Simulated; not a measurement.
# Eigenvalues along a path: Si (square monolayer)

```yaml
crystal:
  lattice:
    - [2.40669, 0.00000, 0.00000]
    - [0.00000, 2.40669, 0.00000]
    - [0.00000, 0.00000, 16.00000]
  atoms:
    - { symbol: Si, position: [0.00000, 0.00000, 0.50000] }
```

The layer was relaxed from a prototype, whose stability wasn't tested.

Level of theory: DFT with PBE, scalar-relativistic, in the program; a Γ-centred 17×17×1 k mesh, Fermi–Dirac smearing of 0.05 eV, no spin polarisation. LAPW: all electrons, basis error target 1 meV/atom.

Path points, in fractions of the reciprocal vectors: Γ (0.000, 0.000, 0.000), X (0.000, 0.500, 0.000), M (0.500, 0.500, 0.000). Levels in eV from the Fermi level; bands 5 to 8, counted from the lowest band of the run. The gap is zero.

```
# k(1/Å) point b5 b6 b7 b8
0.000 Γ -11.58 -3.19 3.10 4.58
0.186 - -11.45 -3.07 3.22 4.71
0.373 - -11.07 -2.71 3.58 5.10
0.559 - -10.44 -2.11 2.76 4.36
0.746 - -9.57 -1.28 0.48 5.23
0.932 - -8.46 -1.69 -0.24 6.38
1.119 - -7.12 -3.67 0.90 5.37
1.305 X -5.84 -5.16 1.61 4.43
1.492 - -5.72 -5.05 1.73 4.56
1.678 - -5.35 -4.71 2.07 4.93
1.865 - -4.74 -4.14 2.65 5.54
2.051 - -3.91 -3.37 3.44 5.86
2.238 - -2.87 -2.44 3.95 4.43
2.424 - -1.72 -1.48 2.24 3.83
2.611 M -0.97 -0.97 1.31 3.08
2.874 - -2.91 -0.75 2.18 4.78
3.138 - -5.42 -0.07 2.66 3.00
3.402 - -7.59 0.62 1.07 4.10
3.666 - -9.32 -1.03 2.66 4.95
3.929 - -10.57 -2.23 4.08 4.70
4.193 - -11.32 -2.95 3.35 4.84
4.457 Γ -11.58 -3.19 3.10 4.58
```

Timing: the run behind this took 22 s (wall time) on 2 threads of Intel Xeon at 2.5 GHz (Skylake/Cascade Lake), with a peak memory of 0.32 GiB. The command was `dft run input.yaml --threads 2 --pin off --max-ram 4096MiB --backend cpu --events-out ev --progress --plain --runs-dir out`. The host was shared with other jobs. The program was a development build.
